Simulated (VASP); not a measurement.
Cu$_{2}$O (strained antifluorite): one PBE single-point calculation in two programs

```xyz
3
Lattice="0.0000 2.5465 2.5465 2.4829 0.0000 2.5465 2.4829 2.5465 0.0000" Properties=species:S:1:pos:R:3 pbc="T T T"
O     0.0000    0.0000    0.0000
Cu    1.2414    1.2733    1.2733
Cu    3.7243    3.8198    3.8198
```

Each program uses its own PAW datasets. VASP's cell holds 28 valence electrons and the unnamed code's 44. The unnamed code's stress includes a Pulay correction; VASP's doesn't.

Cutoffs: 520 eV in VASP, 420 eV in the unnamed code. k meshes: 8×8×8 and 8×8×8.

|  | VASP | unnamed code |
| --- | --- | --- |
| gap between bands v and c | -0.20 eV (bands overlap: a metal) | -0.22 eV (bands overlap: a metal) |
| least direct gap | 0.00 eV | 0.00 eV |
| pressure | 10.1 GPa | 9.7 GPa |

Band v is the last that the valence electrons fill when counted band by band, and c is the next. Levels in eV from the top of v, the unnamed code:

```csv
point,v−1,v,c,c+1
Γ,-0.12,-0.12,-0.01,7.85
X,-0.70,-0.42,2.30,5.34
K,-0.55,-0.41,3.49,4.83
L,-0.01,0.00,0.87,3.86
W,-0.52,-0.52,4.56,5.49
```

VASP:

| point | v−1 | v | c | c+1 |
| --- | --- | --- | --- | --- |
| Γ | -0.12 | -0.12 | -0.01 | 7.87 |
| X | -0.70 | -0.43 | 2.31 | 5.37 |
| K | -0.55 | -0.42 | 3.51 | 4.85 |
| L | -0.01 | 0.00 | 0.90 | 3.88 |
| W | -0.52 | -0.52 | 4.57 | 5.51 |

The PBE single point behind this (3 atoms in its input) took 50 s (wall time) on one MPI rank of Intel Xeon Platinum 8488C. Launch command: `mpirun -np 1 vasp_std`. The host was shared with other jobs.
